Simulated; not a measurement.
Theory: DFT PBE, scalar-relativistic, plane waves, PAW. All cells share a 420 eV cutoff and Γ-centred k meshes spaced at most about 0.3 Å⁻¹ (about 0.25 or finer for metals, 2π included). No spin polarisation.

Each guess is relaxed in cell and atoms at zero pressure, on a coarse mesh first where it starts far from rest and then on a converged one. The steps can't lower the symmetry of the start, but it can rise. Energies are static (0 K, no zero-point motion).

Two unrelaxed guesses for CdTeSe₃:

A.

```
CELL_PARAMETERS angstrom
5.14017 0.00000 0.00000
0.00000 5.14017 0.00000
0.00000 0.00000 5.14017
ATOMIC_POSITIONS crystal
Cd 0.50000 0.50000 0.50000
Te 0.00000 0.00000 0.00000
Se 0.50000 0.50000 0.00000
Se 0.50000 0.00000 0.50000
Se 0.00000 0.50000 0.50000
```

B.

```
CELL_PARAMETERS angstrom
0.00000 5.57064 5.57064
5.57064 0.00000 5.57064
5.57064 5.57064 0.00000
ATOMIC_POSITIONS crystal
Cd 0.50000 0.50000 0.50000
Cd 0.00000 0.00000 0.00000
Te 0.25000 0.25000 0.25000
Te 0.75000 0.75000 0.75000
Se 0.26938 0.73062 0.73062
Se 0.73062 0.26938 0.26938
Se 0.73062 0.26938 0.73062
Se 0.26938 0.73062 0.26938
Se 0.73062 0.73062 0.26938
Se 0.26938 0.26938 0.73062
```

Question: Where do they end, and which end is lower?

Answer: Both fall into one structure. A: Pm-3m at 27.2 Å³/atom → Pm-3m (cubic perovskite type) at 27.8 Å³/atom; B: Fm-3m at 34.6 Å³/atom → Pm-3m (cubic perovskite type) at 27.8 Å³/atom. Conventional cell: a = 5.179 Å. Cd is surrounded by 6 Se at 2.59 Å; Te is surrounded by 12 Se at 3.66 Å (long contacts); Se has 2 Cd at 2.59 Å, 4 Te at 3.66 Å and 8 Se at 3.66 Å.

```
Cd Te Se
1.0
     5.17933    0.00000    0.00000
     0.00000    5.17933    0.00000
     0.00000    0.00000    5.17933
Cd Te Se
1 1 3
Direct
  0.00000 0.00000 0.00000
  0.50000 0.50000 0.50000
  0.50000 0.00000 0.00000
  0.00000 0.50000 0.00000
  0.00000 0.00000 0.50000
```

Ends held by symmetry can be saddle points. This end isn't the lowest form computed: that has space group P4mm (No. 99) and lies 0.54 eV/atom below it. Even the lowest of the cells shown lies +0.56 eV/atom against the elements. These runs have no spin–orbit coupling, which can matter for Te. Some candidate types were left out of the draw beforehand, so a known form may be missing.
